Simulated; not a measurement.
The calculation used an electronic-structure code, DFT PBE, scalar-relativistic, plane waves, PAW. Cutoff 420 eV, Γ-centred meshes of about 0.25 Å⁻¹ or finer for metals and 0.3 Å⁻¹ for insulators (2π included), Gaussian smearing. No spin polarisation.

A search over trial structures of MgZrH4 gave this relaxed cell.

```
CELL_PARAMETERS angstrom
3.30579 0.00000 0.00000
0.00000 3.30579 0.00000
0.00000 0.00000 4.90769
ATOMIC_POSITIONS crystal
Mg 0.00000 0.00000 0.00000
Zr 0.50000 0.50000 0.50000
H 0.50000 0.00000 0.24775
H 0.50000 0.00000 0.75225
H 0.00000 0.50000 0.24775
H 0.00000 0.50000 0.75225
```

Task: Is it a true minimum?

Result: As far as tested, yes. The phonons on a 2×2×2 q mesh of the computed 6-atom cell show no imaginary mode. (Phonon run: 10×10×6 k mesh, Gaussian smearing of 0.10 eV.) After random moves of the atoms it relaxes back. The optical modes at Γ run from 179 to 1292 cm⁻¹, and the highest mode on the mesh lies at 1406 cm⁻¹. Around Mg lie 8 H at 2.05 Å, 4 Mg at 3.31 Å and 8 Zr at 3.39 Å; Zr is surrounded by 8 H at 2.07 Å, 4 Zr at 3.31 Å and 8 Mg at 3.39 Å; H is surrounded by 2 Mg at 2.05 Å, 2 Zr at 2.07 Å and 6 H at 2.34–2.48 Å.

Phonons of metals hang on the k mesh and the smearing.

Wall times, where recorded: PBE cell relaxation (6 atoms), 16 s on one thread; PBE phonon run, 98 s on 3 threads. They ran on Intel Xeon 6975P-C (Granite Rapids). The times give a sense of scale, and aren't a controlled comparison. The hosts were shared with other jobs. The program was a development build.
